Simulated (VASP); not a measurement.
Wanted: the native input for a VASP 6.6.1 run.

```yaml
Task: band structure
Functional: PBEsol
Potentials_or_basis: VASP PAW PBE potentials, release 64 (In_d, Sb, As)
Cutoff: 520 eV
k_mesh: 9 × 9 × 9
Occupations: gaussian, width 0.02 eV
Spin: non-collinear spin, zero start, spin-orbit coupling
Starting_moments: "[[0.0, 0.0, 0.0], [0.0, 0.0, 0.0], [0.0, 0.0, 0.0], [0.0, 0.0, 0.0]] μB"
Further_INCAR_settings: ALGO = Normal; EDIFF = 1e-06
```

The structure of In2SbAs lies in POSCAR:

```
In2SbAs                                 
1.0
   -0.0000000000     -3.1536324818     -3.1536324818
   -3.1536324818     -0.0000000000     -3.1536324818
    3.1605455845      3.1605455845     -6.3141780761
  In              Sb              As            
     2     1     1
Direct
     0.6296811525893564    0.6296811525893564    0.1109565422316768
     0.1200774704507239    0.1200774704507239    0.6397675886480750
     0.5006737745017921    0.5006737745017921    0.4979786764946503
     0.9995676024581276    0.9995676024581276    0.0012971926255979
```

The cell comes from a database or a generator and needn't be the stable form of this composition.

These files were run (other wordings do the same):

INCAR

```
SYSTEM = In2SbAs
PREC = Accurate
ENCUT = 520
EDIFF = 1E-6
ISMEAR = 0
SIGMA = 0.02
LREAL = .False.
LASPH = .True.
NELM = 60
ALGO = Normal
ISIF = 2
LWAVE = .False.
LCHARG = .False.
MAGMOM = 0 0 0 0 0 0 0 0 0 0 0 0
LORBIT = 11
LSORBIT = .True.
GGA_COMPAT = .False.
GGA = PS
KPAR = 4
```

KPOINTS

```
Automatic mesh
0
Gamma
  9 9 9
  0 0 0
```

KPOINTS_OPT

```
path GLB1,BZGX,QFP1Z,LP
20
line-mode
reciprocal
 0.0000000000  0.0000000000  0.0000000000  G
 0.0000000000 -0.5000000000  0.0000000000  L

 0.0000000000 -0.5000000000  0.0000000000  L
 0.3749999999 -0.3125000000  0.1875000000  B1

 0.3125000000 -0.3125000000  0.5000000000  B
 0.0000000000  0.0000000000  0.5000000000  Z

 0.0000000000  0.0000000000  0.5000000000  Z
 0.0000000000  0.0000000000  0.0000000000  G

 0.0000000000  0.0000000000  0.0000000000  G
 0.3437500000 -0.3437500000  0.0000000000  X

 0.3437500000 -0.3125000000  0.3437500000  Q
 0.5000000000  0.0000000000  0.5000000000  F

 0.5000000000  0.0000000000  0.5000000000  F
 0.4687500001  0.0000000000  0.6562500000  P1

 0.4687500001  0.0000000000  0.6562500000  P1
 0.0000000000  0.0000000000  0.5000000000  Z

 0.0000000000 -0.5000000000  0.0000000000  L
 0.0000000000 -0.4687500001  0.3437500000  P
```

Potentials or basis: VASP PAW PBE potentials, release 64 (In_d, Sb, As).

The run is started by

```bash
$ cat potpaw_PBE.64/In_d/POTCAR potpaw_PBE.64/Sb/POTCAR potpaw_PBE.64/As/POTCAR > POTCAR
$ mpirun -np 4 vasp_ncl > vasp.out
```

It gave:

The pressure is 0.0 GPa. The largest force is 0.017 eV/Å, the net moment is 0.00 μB per cell and the valence electrons inside the program's atomic spheres are In 11.39, 11.49; Sb 2.51; As 2.76.

Caveat: the PAW data sets were made with another functional, which shifts forces and pressure a little.

Wall time 9.4 min on 4 MPI ranks on Intel(R) Xeon(R) 6975P-C (Granite Rapids) (shared host), peak memory 2.1 GiB a rank.
